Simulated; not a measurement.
Ti6Ge5 at a changed volume — coordination and ⁴⁷Ti quadrupole coupling

Cell: a measured structure from the Crystallography Open Database (COD), relaxed with PBE at fixed cell and then changed (volume scaled by 0.98, ions relaxed).

```cif
data_Ti6Ge5
_symmetry_space_group_name_H-M 'Ibam'
_symmetry_Int_Tables_number 72
_cell_length_a 7.9006
_cell_length_b 16.8015
_cell_length_c 5.1979
_cell_angle_alpha 90.000
_cell_angle_beta 90.000
_cell_angle_gamma 90.000
loop_
_atom_site_label
_atom_site_type_symbol
_atom_site_symmetry_multiplicity
_atom_site_Wyckoff_symbol
_atom_site_fract_x
_atom_site_fract_y
_atom_site_fract_z
Ti1 Ti 8 j 0.1126 0.1418 0.0000
Ti5 Ti 8 j 0.2423 0.4366 0.0000
Ti9 Ti 8 g 0.5000 0.8085 0.2500
Ge13 Ge 8 j 0.2989 0.2886 0.0000
Ge17 Ge 8 j 0.4024 0.0677 0.0000
Ge21 Ge 4 a 0.0000 0.0000 0.7500
```

One atom of each set is listed; the run and its k-mesh use a cell of 22 atoms with edges of 9.64, 9.64, 9.64 Å.

Computed with an electronic-structure code: DFT, PBE, plane waves and PAW, scalar-relativistic, 420 eV cutoff, Γ-centred 8×8×8 k-points, Fermi–Dirac smearing 0.05 eV.

Q(⁴⁷Ti) = 302.0 mb.

(1) Order the Ti environments from the weakest to the strongest quadrupole coupling.
A. Ti1: 7 Ge at 2.61–2.93 Å; also 7 Ti at 3.13–3.21 Å
B. Ti5: 7 Ge at 2.48–2.84 Å; also 4 Ti at 3.13–3.16 Å
C. Ti9: 6 Ge at 2.57–2.72 Å, 2 Ti at 2.60 Å

Answers

(1) A (14.9 MHz, η = 0.51), B (17.8 MHz, η = 0.68), C (21.0 MHz, η = 0.95).

With no gap above 0.1 eV, as in a metal, the gradients converge slowly in k; expect changes of a tenth or more on a denser mesh.

Time and hardware: a run of the calculation behind this (22 atoms in its input) took 4 min (wall time) on 4 threads of Arm Neoverse V1, with a peak memory of 4.8 GiB. Command: `dft run input.yaml --threads 4 --pin off --max-ram 8192MiB --backend cpu --events-out ev --progress --plain --runs-dir out`. The host was shared, and the program was a development build.
